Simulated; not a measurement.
**ScS (rocksalt structure)**

Method: PBEsol, scalar-relativistic; no spin polarisation; PAW, 420 eV, Γ-centred 10×10×10 mesh, 0.05 eV Gaussian smearing. The datasets are the program's generated set soft_2.

```yaml
crystal:
  lattice:
    - [0.00000, 2.57306, 2.57306]
    - [2.57306, 0.00000, 2.57306]
    - [2.57306, 2.57306, 0.00000]
  atoms:
    - { symbol: Sc, position: [0.50000, 0.50000, 0.50000] }
    - { symbol: S, position: [0.00000, 0.00000, 0.00000] }
```

The start was a prototype's sites filled with these elements; the Crystallography Open Database holds the compound in this structure.

The cell is relaxed to zero pressure at this level.

The cell has space group Fm-3m (read at 0.01 Å). In it the stress is 0.00, 0.00, 0.00, 0.00, 0.00, 0.00 GPa and the largest force component 0.000 eV/Å. Each change below starts from this cell, without further relaxation. Stress is in GPa, positive in compression, in the order xx, yy, zz, yz, xz, xy; energies are counted from the cell above and are free energies with the smearing's entropy, which match forces and stress in a metal.

Question: What happens when atom 1 (Sc) is moved by 0.12 Å along x?

Answer: The energy changes by 52.8 meV per cell, and the force on it along the shift is -0.918 eV/Å (−F/u = 7.65 eV/Å²). Stress: 2.82, -0.19, -0.19, 0.00, 0.00, 0.00.
| atom | Fx (eV/Å) | Fy | Fz |
| --- | --- | --- | --- |
| Sc1 | -0.918 | 0.000 | 0.000 |
| S2 | 0.918 | 0.000 | 0.000 |
In a harmonic crystal the energy would rise by −½F·u = ½ × 7.65 × 0.12² eV = 55.1 meV, close to the run's value; the rest is anharmonic or numerical.

Question: A single strain component, atoms carried along, gave the stress -0.31, -2.52, -0.31, 0.00, 0.00, 0.00. Which component, and about how large?

Answer: An engineering strain of 1 % in yy; the energy changes by 2.7 meV per cell.

The cell is a metal with an odd number of electrons, and spin polarisation wasn't tried.

Both distortions point to stiff Sc–S contacts along the cube axes. Moving the Sc sublattice against S brings a restoring force, so the rocksalt cell is stable against this polar off-centring. Inversion symmetry removes the cubic term in the energy, and an energy of 52.8 meV against the force-based 55.1 meV suggests a positive quartic term, a well that hardens with amplitude. The likely cause is short-range repulsion: the shortened Sc–S contact pushes back more than the lengthened one relaxes, which also explains the compressive 2.82 GPa along the shift.

Under uniaxial strain the stress is -2.52 GPa along the stretched axis but only -0.31 GPa across it, so C11 far exceeds C12. This is natural where cation–anion contacts lie along the axes, with ionic attraction and Sc 3d–S 3p covalency opposing the stretch. The remaining Sc d electron accounts for the metallic character in a simple ionic count. Neither distortion tests C44 or phonons away from the zone centre, so full mechanical and dynamical stability remains open.

Cost: 3 timed runs behind this (PBEsol single point; inputs of 2 atoms) took 1.5 to 2.7 s of wall time each, on 4 threads (processor not recorded). Launch command: `dft run input.yaml --threads 4 --pin off --max-ram 4096MiB --backend cpu --events-out ev --progress --plain --runs-dir out`. The program was a development build.
